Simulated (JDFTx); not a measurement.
The system is CuO.

```
CELL_PARAMETERS angstrom
2.55255 0.00000 0.00000
0.00000 2.55255 0.00000
0.00000 0.00000 2.55255
ATOMIC_POSITIONS crystal
Cu 0.00000 0.00000 0.00000
O 0.50000 0.50000 0.50000
```

Measurements of this composition are mostly on another form, of space group No. 15.

- Program: JDFTx 1.7.0 (patched build)
- Task: single point
- Functional: PBE
- Potentials or basis: PseudoDojo-SR-PBE-0.5-standard with smoothed tails
- Cutoff: 1252 eV
- Density cutoff: 10014 eV
- k mesh: 10 × 10 × 10
- Occupations: fermi-dirac, width 0.05 eV
- Spin: no spin polarisation

On this cell: pressure 20.5 GPa; largest force zero by symmetry; band gap on the k mesh none (metal or under the smearing width).

The same run follows on a disturbed copy (atoms moved at random, drawn with an rms of 0.05 Å):

```
Cu O
1.0
     2.55255    0.00000    0.00000
     0.00000    2.55255    0.00000
     0.00000    0.00000    2.55255
Cu O
1 1
Direct
  0.01289 0.00275 0.99633
  0.48376 0.50227 0.50036
```

Q: What does the disturbed cell give?

A: The energy (extrapolated to zero smearing) moves by +3.5 meV/atom; pressure 21.0 GPa; largest force 0.177 eV/Å; band gap on the k mesh none (metal or under the smearing width).

Forces on the atoms (eV/Å):
```
Cu  -0.175 -0.003  0.027
O    0.175  0.003 -0.026
```

Stress tensor (GPa, compression positive):
```
20.91  0.01 -0.04
 0.01 21.11  0.00
-0.04  0.00 21.11
```

Caveats: an odd number of electrons without spin polarisation forces a metal; a magnetic or distorted state may lie lower; the run has no spin polarisation; semilocal functionals often make such compounds metallic where correlation or magnetic order opens a gap, which also shifts bond lengths.

Cost: of two timed runs behind this (PBE single point; inputs of 2 atoms), the shorter took 56 s of wall time and the longer 6.3 min, on one thread of Arm Neoverse V1 or Arm Neoverse V2. Launch command: `jdftx -c 1 -i CuO.in -o CuO.out`. The hosts were shared with other jobs, which can slow a run.
